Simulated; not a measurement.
# Notes on IrCl₃

```xyz
8
Lattice="5.9167 0.0000 0.0000 2.9584 -5.1560 0.0000 1.9090 0.0000 -5.6400" Properties=species:S:1:pos:R:3 pbc="T T T"
Cl    4.8551   -3.3823   -1.2859
Cl    8.8874   -3.3823   -4.3541
Cl    5.9291   -1.7737   -4.3541
Cl    1.8967   -1.7737   -1.2859
Ir    2.9584   -3.4339    0.0000
Ir    5.9167   -1.7221    0.0000
Cl    2.8562    0.0000   -4.3653
Cl    4.9696    0.0000   -1.2746
```

Single point with r2SCAN, no spin polarisation. Cutoff 500 eV, PAW datasets, 5×5×5 Γ-centred k mesh, fermi-dirac filling (width 0.1 eV).

Q: What does the stress say?

A: The pressure is 4.3 GPa (compression positive), so with the atoms held at these fractions the cell would first expand. The principal stresses 2.0, 2.8, 8.3 GPa differ, so its shape would change too.

Q: Is it stable against the elements?

A: -0.70 eV an atom against the elements' usual phases (free molecules for gases, crystals otherwise, with no correction for O₂ or N₂), so it is bound against them; other compounds may still compete. Relaxing would lower it.

Q: Where is the largest force?

A: The largest is on Cl1 (and as large on other atoms): 0.72 eV/Å, components (0.56, 0.15, -0.43). It makes 168° with the line to a nearest neighbour, Ir5 at 2.29 Å, pointing away from it.

Q: What is the character of the valence top and the conduction bottom?

A: Within 0.7 eV of the edges, the states project mainly on Ir d (63 %) and Cl p (35 %) below the gap and on Ir d (53 %) and Cl p (40 %) above it.

Q: Which element gives electrons and which takes them?

A: Bader charges in e: Ir +1.04, Cl -0.35. In the mean Ir gives up most and Cl takes most.

Q: Metal or insulator? Give the gap.

A: The gap is 2.19 eV, indirect (the least direct gap found is 2.21 eV).

Q: What do density and ELF say about some of the short contacts?

A: Cl–Ir at 2.29 Å: least valence density 0.70 e/Å³ and ELF 0.23 there. Both are smooth PAW fields, read partly inside the augmentation spheres.

Origin: a known structure type with other elements, at an estimated volume, so it need not be a known compound. Caveats: no spin-orbit coupling, which can shift this gap by tenths of an eV.

Time and hardware: the run behind this (8 atoms in its input) took 2 min of wall time on one thread (processor not recorded). The program was a development build.
